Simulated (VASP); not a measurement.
# SrSnO$_{3}$ (cubic perovskite), r²SCAN single-point calculation: the unnamed code's output and VASP's

```cif
data_structure
_symmetry_space_group_name_H-M 'P 1'
_symmetry_Int_Tables_number 1
_cell_length_a 4.0599
_cell_length_b 4.0599
_cell_length_c 4.0599
_cell_angle_alpha 90.000
_cell_angle_beta 90.000
_cell_angle_gamma 90.000
_cell_volume 66.92
loop_
_atom_site_label
_atom_site_type_symbol
_atom_site_fract_x
_atom_site_fract_y
_atom_site_fract_z
_atom_site_occupancy
Sr1 Sr 0.00000 0.00000 0.00000 1
Sn1 Sn 0.50000 0.50000 0.50000 1
O1 O 0.50000 0.50000 0.00000 1
O2 O 0.50000 0.00000 0.50000 1
O3 O 0.00000 0.50000 0.50000 1
```

The unnamed code printed

```
SCF 1 converged in 7 iterations: F = -11303.945829 eV  dr2 = 1.23e-8
  greatest PAW one-centre occupation: 0.996 electrons in one spin orbital (limit 2), on the Sn atom at site 1 (counted from 0), in its partial waves of l = 2
NSCF: frozen V_eff on 4 k-points
SCF converged after 7 iterations
Free energy (F): -11303.945829 eV
Harris-Foulkes:  -11303.945830 eV  (|F-HF|=7.24e-9)
Internal energy: -11303.945829 eV  (E = F + TS)
E sigma→0 (E₀):  -11303.945829 eV
Fermi energy:    9.195799 eV
--- Per-component energies (eV) ---
  E_band       = -126.413251
  E_kinetic    = 967.401378
  E_local      = -2387.614237  (includes V_loc(G=0)·N_el)
  E_nonlocal   = 314.410736
  E_hartree    = 1039.922454
  E_xc         = -757.347843
  E_vxc        = -598.229800  (∫ρ·V_xc dr)
  E_paw        = -7369.458412  (= ΣΔE_a)
  E_vpaw       = -538.348833  (= ΣTr[D̂ρ^β])
  E_aug_tail   = 0.002803  (compensation charges beyond the density's cutoff)
  E_vtau       = 36.115922  (kinetic-family band-sum trace: ∫τ·v_τ [+ j·A + Jᵃ·Aᵃ] dr)
  E_ewald      = -3111.756167
  E_core_change = 0.493461  (= ΣΔE_core)
  E_smearing   = -0.000000  (= −TS)
  E_closure    = -0.000000  (closes the sum)
  Σ components = -11303.945829   (vs F -11303.945829, Δ=0.00e0)
--- Forces (eV/Å), atoms counted from 1 ---
  atom   1  Sr    -0.00000000    -0.00000000    -0.00000000
  atom   2  Sn     0.00000000     0.00000000     0.00000000
  atom   3  O      0.00000000    -0.00000000     0.00000000
  atom   4  O      0.00000000    -0.00000000    -0.00000000
  atom   5  O      0.00000000     0.00000000     0.00000000
  max |Σ_I F_I| component: 1.62e-28 eV/Å
--- Stress (GPa, compression-positive) ---
        0.008490       0.000000       0.000000
        0.000000       0.008490       0.000000
       -0.000000       0.000000       0.008490
  P = ⅓ Tr σ = 0.0085 GPa (0.085 kbar)
--- Band table (eV; the first three rows and the last of 20) ---
  k-point 0: bands = ["-24.8642", "-12.1126", "-12.1126", "-10.9826", "-10.9826", "-10.9826", "-9.8447", "-6.3333", "-6.3333", "-6.2250", "-6.2250", "-6.2250", "4.2254", "4.2254", "4.2254", "8.0844", "8.0844", "8.0844", "8.3626", "8.3626", "8.3626", "11.3940", "15.0485", "15.0485", "16.0813", "17.1220"]
  k-point 1: bands = ["-24.8609", "-12.1113", "-12.0190", "-10.9888", "-10.9888", "-10.9824", "-9.7775", "-6.8611", "-6.3279", "-6.2129", "-6.2129", "-6.0278", "4.2641", "4.2641", "4.3370", "7.8137", "7.9066", "8.0065", "8.0065", "8.2938", "8.2938", "12.3384", "15.4327", "15.4580", "16.6186", "17.1984"]
  k-point 2: bands = ["-24.8542", "-12.1088", "-11.8330", "-11.0012", "-11.0012", "-10.9820", "-9.4885", "-7.7668", "-6.3171", "-6.1886", "-6.1886", "-5.9190", "4.3397", "4.3397", "4.6049", "6.9797", "7.5878", "7.8966", "7.8966", "8.1257", "8.1257", "14.2083", "16.2769", "16.2935", "17.3650", "18.0714"]
  k-point 19: bands = ["-24.8289", "-11.2955", "-11.2955", "-11.0345", "-11.0345", "-11.0345", "-8.4695", "-8.4695", "-8.4695", "-6.3595", "-6.3595", "-6.3595", "0.2150", "6.6665", "6.6665", "6.6665", "8.6017", "8.6017", "9.1958", "9.1958", "9.1958", "15.4950", "15.4950", "15.4950", "18.9507", "18.9507"]
```

Datasets and cutoffs are each program's own. VASP's cell holds 42 valence electrons and the unnamed code's 42. The unnamed code's stress includes a Pulay correction; VASP's doesn't.

What does VASP give for the same cell and level of theory?

gap between bands v and c 2.23 eV; least direct gap 3.07 eV; pressure 0.9 GPa.

From OUTCAR

```
k-points           NKPTS =     20   k-points in BZ     NKDIM =     20   number of bands    NBANDS=     29

   NELECT =      42.0000    total number of electrons

   dimension x,y,z NGX =    30 NGY =   30 NGZ =   30
   dimension x,y,z NGXF=    60 NGYF=   60 NGZF=   60

  energy-cutoff  :      520.00
  volume of cell :       66.92
      direct lattice vectors                 reciprocal lattice vectors
     4.059918114  0.000000000  0.000000000     0.246310387  0.000000000  0.000000000
     0.000000000  4.059918114  0.000000000     0.000000000  0.246310387  0.000000000
     0.000000000  0.000000000  4.059918114     0.000000000  0.000000000  0.246310387

 k-points in reciprocal lattice and weights: KPOINTS created by Atomic Simulation Env
   0.00000000  0.00000000  0.00000000       0.005
   0.16666667  0.00000000  0.00000000       0.028
   0.33333333  0.00000000  0.00000000       0.028
   0.50000000  0.00000000  0.00000000       0.014
   0.16666667  0.16666667  0.00000000       0.056
   0.33333333  0.16666667  0.00000000       0.111
   0.50000000  0.16666667  0.00000000       0.056
   0.33333333  0.33333333  0.00000000       0.056
   ...

 E-fermi :   4.2749

 k-point     1 :       0.0000    0.0000    0.0000
  band No.  band energies     occupation
      1     -29.9769      2.00000
      2     -17.0688      2.00000
      3     -17.0688      2.00000
      4     -15.8728      2.00000
      5     -15.8728      2.00000
      6     -15.8728      2.00000
      7     -14.8383      2.00000
      8     -11.3350      2.00000
      9     -11.3350      2.00000
     10     -11.3350      2.00000
     11     -11.3031      2.00000
     12     -11.3031      2.00000
     13      -0.7769      2.00000
     14      -0.7769      2.00000
     15      -0.7769      2.00000
     16       3.1002      2.00000
     17       3.1002      2.00000
     18       3.1002      2.00000
     19       3.3659      2.00000
     20       3.3659      2.00000
     21       3.3659      2.00000
     22       6.4382      0.00000
     23      10.0195      0.00000
     24      10.0195      0.00000
     25      11.0888      0.00000
     26      12.0783      0.00000
     27      12.0783      0.00000
     28      12.0783      0.00000
     29      18.7743      0.00000

 k-point     2 :       0.1667    0.0000    0.0000
  band No.  band energies     occupation
      1     -29.9736      2.00000
      2     -17.0676      2.00000
      3     -16.9743      2.00000
      4     -15.8791      2.00000
      5     -15.8791      2.00000
      6     -15.8726      2.00000
      7     -14.7721      2.00000
      8     -11.8612      2.00000
      9     -11.3231      2.00000
     10     -11.3231      2.00000
     11     -11.2978      2.00000
     12     -11.1101      2.00000
     13      -0.7385      2.00000
     14      -0.7385      2.00000
     15      -0.6613      2.00000
     16       2.8221      2.00000
     17       2.9188      2.00000
     18       3.0207      2.00000
     19       3.0207      2.00000
     20       3.2973      2.00000
     21       3.2973      2.00000
     22       7.3767      0.00000
     23      10.4058      0.00000
     24      10.4311      0.00000
     25      11.6272      0.00000
     26      12.1545      0.00000
     27      12.4182      0.00000
     28      12.4182      0.00000
     29      18.2471      0.00000

 k-point     3 :       0.3333    0.0000    0.0000
  band No.  band energies     occupation
      1     -29.9671      2.00000
      2     -17.0649      2.00000
      3     -16.7864      2.00000
      4     -15.8916      2.00000
      5     -15.8916      2.00000
      6     -15.8722      2.00000
      7     -14.4830      2.00000
      8     -12.7582      2.00000
      9     -11.2993      2.00000
     10     -11.2993      2.00000
     11     -11.2864      2.00000
     12     -11.0154      2.00000
     13      -0.6636      2.00000
     14      -0.6636      2.00000
     15      -0.3865      2.00000
     16       1.9906      2.00000
     17       2.5943      2.00000
     18       2.9083      2.00000
     19       2.9083      2.00000
     20       3.1298      2.00000
     21       3.1298      2.00000
     22       9.2435      0.00000
     23      11.2560      0.00000
     24      11.2680      0.00000
     25      12.3204      0.00000
     26      13.0855      0.00000
     27      13.1347      0.00000
     28      13.1347      0.00000
     29      16.7953      0.00000

 ...

  Total        0.3694251      0.3694251      0.3694251      0.0000000      0.0000000     -0.0000000
  in kB        8.8447415      8.8447415      8.8447415      0.0000000      0.0000000     -0.0000000
  external PRESSURE =       8.8447415 kB  Pullay stress =       0.0000000 kB

 POSITION                                       TOTAL-FORCE (eV/Angst)
 -----------------------------------------------------------------------------------
      0.00000      0.00000      0.00000         0.000000      0.000000      0.000000
      2.02996      2.02996      2.02996         0.000000      0.000000      0.000000
      2.02996      2.02996      0.00000         0.000000      0.000000      0.000000
      2.02996      0.00000      2.02996         0.000000      0.000000      0.000000
      0.00000      2.02996      2.02996         0.000000      0.000000      0.000000
 -----------------------------------------------------------------------------------
    total drift:                                0.000000      0.000000     -0.000000

  FREE ENERGIE OF THE ION-ELECTRON SYSTEM (eV)
  ---------------------------------------------------
  free  energy   TOTEN  =       -70.0434000420 eV

  energy  without entropy=      -70.0434000420  energy(sigma->0) =      -70.04340004
```

Timing: the r2SCAN single point behind this (5 atoms in its input) took 1.9 min of wall time on one MPI rank of Intel Xeon Platinum 8488C. Launch command: `mpirun -np 1 vasp_std`. The host was shared, so the time is rough.
